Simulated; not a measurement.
## MnB₂H₈ — contact hyperfine fields

Cell: a structure deposited in the COD whose atoms were relaxed with PBE, the cell held.

```
Mn B H
1.0
     5.55260    0.00000    0.00000
     0.00000    5.55260    0.00000
     0.00000    0.00000    6.07271
Mn B H
2 4 16
Direct
  0.00000 0.00000 0.50000
  0.50000 0.50000 0.00000
  0.25221 0.24779 0.25000
  0.24779 0.74779 0.75000
  0.74779 0.75221 0.25000
  0.75221 0.25221 0.75000
  0.22100 0.03094 0.21993
  0.03094 0.77900 0.78007
  0.77900 0.96906 0.21993
  0.96906 0.22100 0.78007
  0.27900 0.53094 0.71993
  0.46906 0.27900 0.28007
  0.72100 0.46906 0.71993
  0.53094 0.72100 0.28007
  0.35433 0.82833 0.91260
  0.82833 0.64567 0.08740
  0.64567 0.17167 0.91260
  0.17167 0.35433 0.08740
  0.14567 0.32833 0.41260
  0.67167 0.14567 0.58740
  0.85433 0.67167 0.41260
  0.32833 0.85433 0.58740
```

Atoms are numbered from 1 in the order listed; like atoms form one site, named after its first atom.

Method: Kohn–Sham DFT, r2SCAN, plane waves and PAW, scalar-relativistic, collinear spin, 500 eV cutoff, Γ-centred 5×5×5 k-points, Fermi–Dirac smearing 0.02 eV. Start moments as typed (μB): 5 -5 0 0 0 0 0 0 0 0 0 0 0 0 0 0 0 0 0 0 0 0 by atom.

B_c = (2μ₀/3)μB(ρ↑ − ρ↓), with the spin density averaged over the Thomson radius around the nucleus, 7.77 T per e/Å³, positive along the up direction of the run. The valence column is what the valence and semicore waves of the PAW files give as listed; the rest comes from solving these waves and the inner shells again in each spin's potential.

(1) What moments and contact fields does each site carry?

Answers

(1) The cell's net moment is 0.00 μB. One atom of each set is listed; on Mn, H7 and H15 some atoms of the set carry the same values with the opposite sign.

```
site  atom  m (μB)  B_c (T)  valence column (T)  rest (T)
  Mn     1    4.02    -27.1                51.0     -78.1
   B     3    0.00      0.0                 0.0       0.0
  H7     7    0.00      0.2                 0.2       0.0
 H15    15    0.00     -0.1                -0.1       0.0
```

On Mn the field amounts to -6.7 T per μB of the site's moment: core polarisation sets it against the moment.

The program didn't check the stability of this electronic state in full, so a lower one may lie near. The magnetic order is the one that the run reached from its start moments, not necessarily the measured one. Semilocal functionals underestimate core polarisation, so for a given moment the contact field on a magnetic ion comes out too small, by up to a factor of two. Orbital and dipolar fields are left out; they are small for half-filled shells and for d³ or d⁸ ions in regular octahedra, but can rival the contact field on other open-shell ions. The positions come from a relaxation that may have had another order of the moments. Fields under about 2 T can be off by more than a tenth. The zeros on B can come from up and down neighbours that cancel in this order.

The run behind this (22 atoms in its input) needed 3.1 min of wall time on one thread of Arm Neoverse V2. Command: `dft run input.yaml --threads 1 --pin off --max-ram 3072MiB --backend cpu --events-out ev --progress --plain --runs-dir out`. The host was shared, so the time is rough. The program was a development build.
